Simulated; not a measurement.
Input file of a DFT run on GdSi with the program:

```yaml
crystal:
  lattice:
    - [2.0532696838, -5.4258385641, 0.0]
    - [2.0532696838, 5.4258385641, 0.0]
    - [0.0, 0.0, 4.0464208005]
  atoms:
    - { symbol: Gd, position: [0.85475, 0.14525, 0.25], spin: 7.0 }
    - { symbol: Gd, position: [0.14525, 0.85475, 0.75], spin: 7.0 }
    - { symbol: Si, position: [0.564, 0.436, 0.25] }
    - { symbol: Si, position: [0.436, 0.564, 0.75] }
basis:
  ecutwfc: 420
  ecutrho_ratio: 4
kpoints:
  mp_grid: { grid: [6, 6, 6] }
hamiltonian:
  xc: pbe
  hubbard: { sites: [{ species: Gd, l: f, u_eff: 6.0 }] }
scf:
  occupations: { method: gaussian, width: 0.05 }
  lower_state_search: "off"
output:
  forces: true
  stress: true
  eigenvalues: true
  populations: true
  hubbard: { sites: [{ species: Gd, l: f }] }
magnetization:
  spin_polarized: true
checkpoint:
  read: start.run
```

Launched as:
```sh
dft run input.yaml --threads 2 --pin off --max-ram 2662MiB --backend cpu --events-out ev --progress --plain --runs-dir out
```

The folder start.run holds the converged state of an earlier run on the same cell, on a coarser mesh; the run starts from that state's density and uses only the symmetry operations that the state has.

This is a trial structure; measured cells of the compound in the Crystallography Open Database are in space group Pnma.

Problem. Before reading the output: what should come out?

Solution. Pressure -0.5 GPa, gap on the mesh zero (metallic), site spin moments Gd 7.26 μB, largest force component 0.488 eV/Å (PBE+U, scalar-relativistic).

Problem. About how long does the run take on 2 threads of Arm Neoverse V1, with other jobs on the host, and how much memory does it need?

Solution. About 15 s, with a peak of 0.65 GiB.

Output, machine lines left out:

```
Gd: projections on atomic orbitals take those of the free atom [Kr 4d10] 4f7 5s2 5p6 5d1 6s2, of charge +0.00 (hamiltonian.pseudopotentials.projection_atoms); the dataset's partial waves leave at most 2.5e-4 of an orbital's norm unspanned inside its sphere
Si: projections on atomic orbitals take those of the free atom [Ne] 3s2 3p2, of charge +0.00 (hamiltonian.pseudopotentials.projection_atoms); the dataset's partial waves leave at most 6.1e-8 of an orbital's norm unspanned inside its sphere
Pseudopotentials: kind: paw
Pseudopotential: Gd, paw, valence charge 18, recommended cutoff 420 eV (normal), Gd.paw
Pseudopotential: Si, paw, valence charge 4, recommended cutoff 420 eV (normal), Si.paw
Crystal: 4 atoms, lattice volume = 90.160 Å³
Basis set: ecut = 420 eV, 1785 PW (Γ), exchange–correlation on 80×80×60 points (8 copies of the dense FFT grid, shifted against one another)
Bands: 35, of which v1, the nominal top of the filled ones, is band 22 counted from 1 (21 counted from 0)
Symmetry: 8 space group operations
Space group: Cmcm (ITA 63), of the structure as read, at distance tolerance 4.5e-5 Å
Magnetic group: BNS 63.457 (UNI 555), of the structure as read, at distance tolerance 4.5e-5 Å
k-points: 52 of 216
Initial density: read from a saved state, or passed on in memory by an earlier SCF of this step, an earlier step, the calling program or the single point that the run made first
Starting moments: Σ|m| = 14 μB on 2 of 4 sites; this step starts from the density that it was given
Initial wavefunctions: pseudopotential atomic-orbital guess
Functional: x = pbe(κ = 0.804, μ = 0.21951), c = pbe(β = 0.06672)
iter 1 solved again at ethr=6.57e-6 eV; its pass at ethr=3.10e-3 eV (dr2=2.89e-3 eV) is discarded
```

SCF trace (energy estimate counted from the last row):
| iteration | ΔE (eV) | density residual (eV) | M (μB) |
| --- | --- | --- | --- |
| 1 | 1.8e-03 | 2.25e-3 | 15.454 |
| 2 | 1.3e-03 | 1.54e-3 | 15.447 |
| 3 | 9.6e-05 | 1.89e-4 | 15.426 |
| 4 | 2.0e-06 | 6.25e-6 | 15.418 |
| 5 | 0.000 | 9.97e-7 | 15.418 |
| 6 | 0.000 | 1.19e-7 | 15.418 |
| 7 | 0.000 | 4.50e-9 | 15.418 |

```
SCF 1 converged in 7 iterations: F = -19938.940757 eV  dr2 = 4.50e-9
SCF converged after 7 iterations
Magnetization: 15.4180 μB (29.7090 up, 14.2910 down)
Absolute magnetization: 15.5718 μB (∫|ρ↑−ρ↓|, with the PAW one-centre terms)
Per-site moments (μB) at R_I (Å): [(7.26065, 1.24345), (7.26065, 1.24345), (-0.02457, 1.01233), (-0.02457, 1.01233)]
Free energy (F): -19938.940757 eV
E sigma→0 (E₀):  -19938.939505 eV
Entropy (-TS):   -0.002504 eV (-0.626 meV/atom)
Fermi energy:    12.297905 eV
--- Forces (eV/Å), atoms counted from 1 ---
  atom   1  Gd     0.00000000     0.03934880     0.00000000
  atom   2  Gd     0.00000000    -0.03934880     0.00000000
  atom   3  Si     0.00000000    -0.48792953     0.00000000
  atom   4  Si     0.00000000     0.48792953     0.00000000
--- Stress (GPa, compression-positive) ---
        1.583145       0.000000       0.000000
        0.000000      -0.089280       0.000000
        0.000000       0.000000      -2.930335
  P = ⅓ Tr σ = -0.4788 GPa (-4.788 kbar)
--- Band table (eV; the first three rows and the last of 104) ---
  k-point 0 ↑: bands = ["-32.9395", "-32.8933", "-10.5479", "-10.3562", "-10.3511", "-10.2409", "-10.1560", "-10.1420", "1.7489", "4.3042", "4.3310", "4.3320", "4.3373", "4.3424", "4.3437", "4.3579", "4.3636", "4.3666", "4.3667", "4.3748", "4.3776", "4.3830", "4.4077", "6.2993", "9.4079", "9.6663", "10.0974", "10.2140", "12.2350", "13.2633", "13.3966", "14.3077", "14.6057", "14.6866", "14.7912"]
  k-point 1 ↑: bands = ["-32.9353", "-32.8953", "-10.5204", "-10.3759", "-10.3449", "-10.2448", "-10.1914", "-10.1754", "2.0154", "4.3002", "4.3258", "4.3307", "4.3362", "4.3408", "4.3432", "4.3533", "4.3652", "4.3683", "4.3708", "4.3778", "4.3829", "4.3894", "4.4006", "6.2811", "8.4494", "9.6502", "10.0536", "11.2437", "11.7803", "12.1996", "13.2637", "14.3243", "14.4328", "15.0435", "15.4719"]
  k-point 2 ↑: bands = ["-32.9246", "-32.9015", "-10.4521", "-10.4160", "-10.3164", "-10.2922", "-10.2585", "-10.2331", "2.7665", "4.2406", "4.3185", "4.3345", "4.3351", "4.3384", "4.3513", "4.3623", "4.3638", "4.3709", "4.3797", "4.3814", "4.3932", "4.3955", "4.4014", "5.4774", "8.2520", "10.0400", "10.1700", "10.5982", "11.0142", "11.4244", "14.0023", "14.5835", "14.8743", "15.4786", "15.9066"]
  k-point 51 ↓: bands = ["-29.7030", "-29.7030", "-8.2397", "-8.2397", "-7.8777", "-7.8777", "-7.7285", "-7.7285", "4.3663", "4.3663", "8.8671", "8.8671", "11.1729", "11.1729", "12.6329", "12.6329", "14.2245", "14.2245", "14.2685", "14.2685", "15.5140", "15.5140", "15.6913", "15.6913", "15.7249", "15.7249", "15.7317", "15.7317", "15.7708", "15.7708", "15.8702", "15.8702", "16.0673", "16.0673", "17.0244"]
--- Löwdin populations: 4 sites ---
  site symbol       q [e]    m [muB]
     0     Gd     17.7773     7.7206
     1     Gd     17.7773     7.7206
     2     Si      4.1487    -0.0339
     3     Si      4.1487    -0.0339
--- Occupation matrices: 2 shells (run DFT+U table (all-electron-ortho-atomic); ε = 9.79e-5) ---
  Gd0 f_4F up     Tr n = 6.9949  λ = 0.999 0.999 0.999 0.999 0.999 0.999 0.999
  Gd0 f_4F dn     Tr n = 0.0143  λ = 0.001 0.001 0.002 0.002 0.002 0.002 0.004
  Gd1 f_4F up     Tr n = 6.9949  λ = 0.999 0.999 0.999 0.999 0.999 0.999 0.999
  Gd1 f_4F dn     Tr n = 0.0143  λ = 0.001 0.001 0.002 0.002 0.002 0.002 0.004
```

Scalar-relativistic only: spin–orbit splittings of the heavy atoms' levels are missing. Site moments are of spin, integrated over atomic spheres. Only parallel moments were tried, so the real magnetic order may be another. The k-mesh is coarse, so small energy differences aren't converged.
